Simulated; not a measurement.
Method: DFT PBE, scalar-relativistic, plane waves, PAW. All cells share a 420 eV cutoff and Γ-centred k meshes spaced at most about 0.3 Å⁻¹ (about 0.25 or finer for metals, 2π included). No spin polarisation.

These are static total energies at zero pressure.

Question: Order these relaxed structures of LaZr4O3 by energy, lowest first, with the energy over the lowest of them.
A.

```xyz
8
Lattice="3.2123 0.0000 0.0000 -1.6062 2.7819 0.0000 0.0000 0.0000 14.4473" Properties=species:S:1:pos:R:3 pbc="T T T"
La    0.0000    0.0000    0.0000
Zr    1.6062    0.9273    5.7851
Zr    0.0000    1.8546    8.6621
Zr    1.6062    0.9273   11.4719
Zr    0.0000    1.8546    2.9754
O     0.0000    0.0000    4.4643
O     0.0000    0.0000    9.9830
O     0.0000    0.0000    7.2236
```

B.

```xyz
8
Lattice="3.3267 0.0000 0.0000 -1.6633 2.8810 0.0000 0.0000 0.0000 13.6352" Properties=species:S:1:pos:R:3 pbc="T T T"
La    0.0000    0.0000    0.0000
Zr    0.0000    1.9207    8.1225
Zr    1.6633    0.9603    5.5127
Zr    0.0000    1.9207    2.9373
Zr    1.6633    0.9603   10.6978
O     0.0000    0.0000    6.8176
O     0.0000    1.9207   11.9772
O     1.6633    0.9603    1.6580
```

C.

```xyz
8
Lattice="-1.6942 1.6942 11.4592 1.6942 -1.6942 11.4592 1.6942 1.6942 -11.4592" Properties=species:S:1:pos:R:3 pbc="T T T"
La    0.0000    0.0000    0.0000
Zr    0.0000    0.0000   14.0422
Zr    0.0000    0.0000    8.8763
Zr    0.0000    0.0000    4.7375
Zr    0.0000    0.0000   18.1810
O     0.0000    0.0000   11.4592
O     0.0000    0.0000    2.4927
O     0.0000    0.0000   20.4258
```

Answer: B (0 meV/atom), C (121 meV/atom), A (255 meV/atom). Forms: B P-3m1; C I4/mmm; A P-3m1. Counting O atoms around La and Zr (those within 1.25 times the shortest such distance or 1.15 times the sum of covalent radii; a plus sign parts nearer from farther groups; the shortest distance is added where it is long for a bond; a slash parts the counts of unlike sites): B has La 6, Zr 3; C has La 6, Zr 1/5; A has La 2+12 from 4.5 Å, Zr 3/6. All come from invented guesses.

In P-3m1 at 16.3 Å³/atom, I4/mmm, P-3m1 at 16.1 Å³/atom an odd number of electrons in the primitive cell allows no gap without spin; a larger cell or a magnetic state could open one. A magnetic state wasn't ruled out in cells without spin, among them P-3m1 at 16.3 Å³/atom, I4/mmm, P-3m1 at 16.1 Å³/atom. Cells relaxed within their symmetry can be saddle points. Some structure types and database cells were kept out of the candidates from the start, so a known form may be missing.
